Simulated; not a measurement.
Method: DFT PBE, scalar-relativistic, plane waves, PAW. The screen uses 420 eV, coarse Γ-centred meshes (up to 0.6 Å⁻¹ on the start cell), Gaussian smearing of 0.2 eV, tolerances of 0.08 eV/Å and 0.8 GPa and 16 steps at most, with the symmetry of each start kept. No spin polarisation. Energies are free energies per atom, good to about 0.1 eV/atom between metallic cells, end volumes are rough, and groups of ends are read at 0.1 Å.

Two trial cells of ZrHgSb3S3, not yet relaxed:

A.

```yaml
crystal:
  lattice:
    - [2.96397, 1.71125, 6.72099]
    - [-2.96397, 1.71125, 6.72099]
    - [0.00000, -3.42249, 6.72099]
  atoms:
    - { symbol: Zr, position: [0.00000, 0.00000, 0.00000] }
    - { symbol: Hg, position: [0.50000, 0.50000, 0.50000] }
    - { symbol: Sb, position: [0.00000, 0.00000, 0.50000] }
    - { symbol: Sb, position: [0.50000, 0.00000, 0.00000] }
    - { symbol: Sb, position: [0.00000, 0.50000, 0.00000] }
    - { symbol: S, position: [0.50000, 0.50000, 0.00000] }
    - { symbol: S, position: [0.00000, 0.50000, 0.50000] }
    - { symbol: S, position: [0.50000, 0.00000, 0.50000] }
```

B.

```yaml
crystal:
  lattice:
    - [3.28190, 1.89480, 6.52197]
    - [-3.28190, 1.89480, 6.52197]
    - [0.00000, -3.78961, 6.52197]
  atoms:
    - { symbol: Zr, position: [0.48750, 0.48750, 0.48750] }
    - { symbol: Hg, position: [0.25488, 0.25488, 0.25488] }
    - { symbol: Sb, position: [0.33054, 0.88716, 0.33054] }
    - { symbol: Sb, position: [0.33054, 0.33054, 0.88716] }
    - { symbol: Sb, position: [0.88716, 0.33054, 0.33054] }
    - { symbol: S, position: [0.20713, 0.62581, 0.20713] }
    - { symbol: S, position: [0.20713, 0.20713, 0.62581] }
    - { symbol: S, position: [0.62581, 0.20713, 0.20713] }
```

Problem. Compare their energies before and after the relaxation.

Solution. As given, A is lower by 2.49 eV/atom. Relaxed, B is lower by 0.44 eV/atom, so the order turns round. A goes from R-3m at 25.6 Å³/atom to R-3m at 22.3 Å³/atom and gains 0.07 eV/atom. B goes from R3m at 30.4 Å³/atom to R3m at 47.1 Å³/atom and gains 3.00 eV/atom. The closest pair in A goes from Hg–Sb, Zr–S and S–S at 2.96 Å to Hg–Sb, Zr–S and S–S at 3.00 Å. The closest pair in B goes from Zr–Sb at 2.18 Å to Zr–S at 2.42 Å. At the end: the shortest distance is 3.00 Å (Hg–Sb, Zr–S and S–S) in A and 2.42 Å (Zr–S) in B. A holds Sb–Sb nets (shortest 3.00 Å); B holds Sb–Sb units of three or more atoms (shortest 2.96 Å).

These runs have no spin–orbit coupling, which can matter for Hg and Sb.

Cost: of two of the runs behind this (PBE cell relaxation; inputs of 8 atoms), the shorter took 29 s of wall time and the longer 3.5 min, on one thread of Arm Neoverse V1. Launch command: `dft run input.yaml --threads 1 --pin off --max-ram 2560MiB --backend cpu --events-out ev --progress --plain --runs-dir out`. The hosts were shared, and the program was a development build.
